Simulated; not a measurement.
Theory: DFT PBE, scalar-relativistic, plane waves, PAW. All cells share a 420 eV cutoff and Γ-centred k meshes spaced at most about 0.3 Å⁻¹ (about 0.25 or finer for metals, 2π included). No spin polarisation.

Temperature and zero-point effects are left out.

Compare these two cells of ScInS3, each relaxed at this level.

A.

```cif
data_structure
_symmetry_space_group_name_H-M 'P4mm'
_symmetry_Int_Tables_number 99
_cell_length_a 4.5105
_cell_length_b 4.5105
_cell_length_c 6.3140
_cell_angle_alpha 90.000
_cell_angle_beta 90.000
_cell_angle_gamma 90.000
_cell_volume 128.46
loop_
_atom_site_label
_atom_site_type_symbol
_atom_site_symmetry_multiplicity
_atom_site_Wyckoff_symbol
_atom_site_fract_x
_atom_site_fract_y
_atom_site_fract_z
_atom_site_occupancy
Sc1 Sc 1 b 0.50000 0.50000 0.47713 1
In1 In 1 a 0.00000 0.00000 0.07491 1
S1 S 2 c 0.50000 0.00000 0.27702 1
S2 S 1 a 0.00000 0.00000 0.69432 1
```

B.

```cif
data_structure
_symmetry_space_group_name_H-M 'Pm-3m'
_symmetry_Int_Tables_number 221
_cell_length_a 4.9802
_cell_length_b 4.9802
_cell_length_c 4.9802
_cell_angle_alpha 90.000
_cell_angle_beta 90.000
_cell_angle_gamma 90.000
_cell_volume 123.52
loop_
_atom_site_label
_atom_site_type_symbol
_atom_site_symmetry_multiplicity
_atom_site_Wyckoff_symbol
_atom_site_fract_x
_atom_site_fract_y
_atom_site_fract_z
_atom_site_occupancy
Sc1 Sc 1 b 0.50000 0.50000 0.50000 1
In1 In 1 a 0.00000 0.00000 0.00000 1
S1 S 3 c 0.50000 0.50000 0.00000 1
```

Question: Which form is favoured at zero pressure, and by what margin per atom?

Answer: A is lower, by 228 meV/atom. A has space group P4mm (No. 99), 25.7 Å³/atom and no gap on its mesh; B has the cubic perovskite type, space group Pm-3m (No. 221), 24.7 Å³/atom and no gap. Counting S atoms around In and Sc (those within 1.25 times the shortest such distance or 1.15 times the sum of covalent radii, 1.27 where that leaves under three; the shortest distance is added where it exceeds 1.18 times the sum of covalent radii), A has Sc 4, In 5 and B has Sc 6, In 12 from 3.5 Å. The lower one is the more open, so pressure narrows the difference. In A, around Sc lie 4 S at 2.59 Å; In has 1 S at 2.40 Å and 4 S at 2.59 Å; S on a site of symmetry 2mm has 2 Sc at 2.59 Å and 2 In at 2.59 Å; 1 more site not described. In B, around Sc lie 6 S at 2.49 Å; In has 12 S at 3.52 Å (long against covalent radii, as for large ions); S is surrounded by 2 Sc at 2.49 Å, 4 In at 3.52 Å and 8 S at 3.52 Å. Both come from invented guesses. Shaken at random and relaxed again, B falls into a cell with space group Pm (No. 6), 0.36 eV/atom lower and the lowest form computed, so it is a saddle point or a shallow minimum.

The zero gap of P4mm, Pm-3m may come from the functional, which often closes small gaps. Cells without such a test can be saddle points. Some types were kept out of the candidates beforehand, so the set may lack a known form.
